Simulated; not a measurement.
The calculation used an electronic-structure code, DFT PBE, scalar-relativistic, plane waves, PAW. Settings: cutoff 420 eV, Γ-centred meshes spaced at most about 0.3 Å⁻¹, and about 0.25 Å⁻¹ or finer for metals (2π included), Gaussian smearing. No spin polarisation.

All energies are static (0 K, no zero-point motion).

Question: Which of these relaxed structures of Li3Os is the lowest in energy?
A.

```xyz
4
Lattice="3.7315 0.0000 0.0000 0.0000 3.7315 0.0000 0.0000 0.0000 3.7315" Properties=species:S:1:pos:R:3 pbc="T T T"
Li    0.0000    1.8658    1.8658
Li    1.8658    0.0000    1.8658
Li    1.8658    1.8658    0.0000
Os    0.0000    0.0000    0.0000
```

B.

```xyz
4
Lattice="2.6833 0.0000 0.0000 -1.3417 2.3238 0.0000 0.0000 0.0000 9.7065" Properties=species:S:1:pos:R:3 pbc="T T T"
Li    1.3417    0.7746    7.0712
Li    0.0000    0.0000    0.0000
Li    0.0000    1.5492    2.6353
Os    0.0000    0.0000    4.8532
```

C.

```xyz
8
Lattice="5.2334 0.0000 0.0000 -2.6167 4.5322 0.0000 0.0000 0.0000 4.4894" Properties=species:S:1:pos:R:3 pbc="T T T"
Li    2.6167    2.9594    1.1223
Li   -1.2546    3.7458    3.3670
Li    1.3621    0.7864    1.1223
Li    0.0000    1.5728    3.3670
Li    3.8713    0.7864    1.1223
Li    1.2546    3.7458    3.3670
Os    0.0000    3.0215    1.1223
Os    2.6167    1.5107    3.3670
```

D.

```xyz
4
Lattice="5.0856 0.0000 0.0000 -2.5428 4.4043 0.0000 0.0000 0.0000 2.4364" Properties=species:S:1:pos:R:3 pbc="T T T"
Li    1.2714    2.2021    1.2182
Li   -1.2714    2.2021    1.2182
Li    2.5428    0.0000    1.2182
Os    0.0000    0.0000    0.0000
```

Answer: B. The next of these, D, lies 22 meV/atom higher. Forms: B P-3m1; D P6/mmm; A Cu3Au (L1_2) type, Pm-3m; C Ni3Sn (D0_19) type, P6_3/mmc. Counting all near atoms (those within 1.25 times the shortest distance at each site; a plus sign parts nearer from farther groups; a slash parts the counts of unlike sites): B has Li 6+6/9+3, Os 12; D has Li 6+4, Os 2+12; A has Li 12, Os 12; C has Li 12, Os 12. All come from invented guesses. Even the lowest of the cells shown lies +0.12 eV/atom against the elements.

The k mesh leaves some 4 meV/atom of noise in the energy of each metallic cell. Spin–orbit coupling, which can matter for Os, is left out. Cells relaxed within their symmetry can be saddle points. Some candidate types were left out of the draw beforehand, so a known form may be missing.
